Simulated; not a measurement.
The calculation used DFT PBE, scalar-relativistic, plane waves, PAW. Settings: cutoff 420 eV, Γ-centred meshes spaced at most about 0.3 Å⁻¹, and about 0.25 Å⁻¹ or finer for metals (2π included), Gaussian smearing. No spin polarisation.

Energies over the elements count from the elements' standard structures at the same level (Cl₂ as a molecule), with no fitted energy shifts.

Temperature and zero-point effects are left out. Larger cells and other orderings weren't all tried, so the list isn't exhaustive. No dispersion correction is applied, so the spacing and binding between layers, chains or molecules are poorly described. Kohn–Sham gaps at this level usually fall short of measured ones.

A search for Si3Cl2 gave 6 distinct relaxed structures. Coordination counts Cl atoms around Si (those within 1.25 times the shortest such distance or 1.15 times the sum of covalent radii; a plus sign parts nearer from farther groups; the shortest distance is added where it is long for a bond; a slash parts the counts of unlike sites). Cells relaxed within their symmetry can be saddle points.

Problem. Which structure of Si3Cl2 came out lowest?

Solution. The one with space group P-42_1m (No. 113), reached from: Cu3Se2 type (P-42_1m). It has a = 5.953 Å, c = 5.573 Å, 19.7 Å³/atom, a gap of 0.36 eV on the mesh. Si on a site of symmetry -4 is surrounded by 4 Si at 2.50 Å; Si on a site of symmetry m is surrounded by 1 Cl at 2.13 Å and 3 Si at 2.47–2.50 Å; Cl has 1 Si at 2.13 Å. Its energy over the elements is −0.276 eV/atom. It lies below the elements, which doesn't yet make it stable against other compounds or structures. An observed structure of this formula, if there is one, may be missing.

Space group P-42_1m (No. 113). a = 5.953 Å, b = 5.953 Å, c = 5.573 Å, α = 90.00°, β = 90.00°, γ = 90.00°
| atom | site | symmetry | x | y | z |
| --- | --- | --- | --- | --- | --- |
| Si | 2a | -4.. | 0.5000 | 0.5000 | 0.0000 |
| Si | 4e | ..m | 0.1467 | 0.6467 | 0.8157 |
| Cl | 4e | ..m | 0.1879 | 0.6879 | 0.4391 |

Problem. How much higher is the P-3m1 structure with 30.8 Å³/atom and coordination Si 4 from 4.8 Å/6 from 2.6 Å (reached from: anti-A-type sesquioxide type (P-3m1))?

Solution. 226 meV/atom. It has no gap on its mesh. It holds Si–Si nets (shortest 2.28 Å).

Problem. How much higher is the C222_1 structure with 42.9 Å³/atom and coordination Si 1/2+2 from 3.8 Å (reached from: random cell)?

Solution. 94 meV/atom. Its gap on the mesh is 1.40 eV. It holds Si–Si chains (shortest 2.27 Å).

Some candidate types were left out of the draw beforehand, so a known form may be missing.
